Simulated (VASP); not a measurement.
# NaCl: G0W0 on PBE, by tags set and frequency points

NaCl, Fm-3m (no. 225), 2 atoms in the cell. PBE, GW; PAW potentials Cl_GW, Na_sv_GW (PBE set).

| Tags set | Frequency points | Quasiparticle gap on the mesh (eV) | Gap of the starting point on the mesh (eV) | Quasiparticle gap at the zone centre (eV) | Starting gap at the zone centre (eV) | Correction of the gap between the band edges on the mesh (eV) |
|---|---|---|---|---|---|---|
| NOMEGA = 48, OMEGAMAX left out | 48 | 8.13 | 5.22 | 8.13 | 5.22 | 2.91 |
| NOMEGA = 48, OMEGAMAX = 30 | 48 | 8.12 | 5.22 | 8.12 | 5.22 | 2.90 |
| NOMEGA = 96, OMEGAMAX left out | 96 | 8.10 | 5.22 | 8.10 | 5.22 | 2.88 |
| NOMEGA = 96, OMEGAMAX = 30 | 96 | 8.10 | 5.22 | 8.10 | 5.22 | 2.88 |
| NOMEGA = 96, OMEGAMAX = 20 | 96 | 8.11 | 5.22 | 8.11 | 5.22 | 2.88 |
| NOMEGA = 96, OMEGAMAX = 60 | 96 | 8.12 | 5.22 | 8.12 | 5.22 | 2.89 |
| NOMEGA = 200, OMEGAMAX left out | 200 | 8.11 | 5.22 | 8.11 | 5.22 | 2.89 |
| NOMEGA = 200, OMEGAMAX = 30 | 200 | 8.11 | 5.22 | 8.11 | 5.22 | 2.89 |

Limits: the gaps are those between levels on the mesh, so a band edge that lies off it isn't seen.

## Input of the first row

INCAR.step1:
```
PREC = Accurate
ENCUT = 450
ISMEAR = 0
SIGMA = 0.05
LASPH = True
LREAL = False
GGA = PE
ALGO = Normal
EDIFF = 1E-8
NELM = 150
LWAVE = True
LCHARG = False
KPAR = 4
```

INCAR.step2, as INCAR.step1 but for:
```
- ALGO = Normal
- NELM = 150
+ ALGO = Exact
+ NELM = 1
+ ISTART = 1
+ NBANDS = 208
+ LOPTICS = True
```

INCAR.step3:
```
PREC = Accurate
ENCUT = 450
ISMEAR = 0
SIGMA = 0.05
LASPH = True
LREAL = False
GGA = PE
ALGO = EVGW0
NBANDS = 208
NBANDSGW = 12
ENCUTGW = 160
NOMEGA = 48
PRECFOCK = Fast
ISTART = 1
LWAVE = False
LCHARG = False
NELMGW = 1
KPAR = 4
```

KPOINTS:
```
k-points
0
Gamma
  4 4 4
```

POSCAR:
```
NaCl
1.0
    0.0000000000      2.7940632177      2.7940632177
    2.7940632177      0.0000000000      2.7940632177
    2.7940632177      2.7940632177      0.0000000000
Cl Na
1 1
Direct
    0.5000000000      0.5000000000      0.5000000000
    0.0000000000      0.0000000000      0.0000000000
```

Commands (each step's output is kept before the next begins):
```
cat potpaw_PBE.64/Cl_GW/POTCAR potpaw_PBE.64/Na_sv_GW/POTCAR > POTCAR
cp INCAR.step1 INCAR
mpirun -np 4 vasp_std > vasp.out
cp INCAR.step2 INCAR
mpirun -np 4 vasp_std > vasp.out
cp INCAR.step3 INCAR
mpirun -np 4 vasp_std > vasp.out
```

Changes of the last row against the first:
```
(step 3)
- NOMEGA = 48
+ NOMEGA = 200
+ OMEGAMAX = 30
```

VASP 6.6.1 took 60 s on 4 cores (Intel Xeon Platinum 8259CL @ 2.50GHz (Skylake/Cascade Lake)), a shared host.
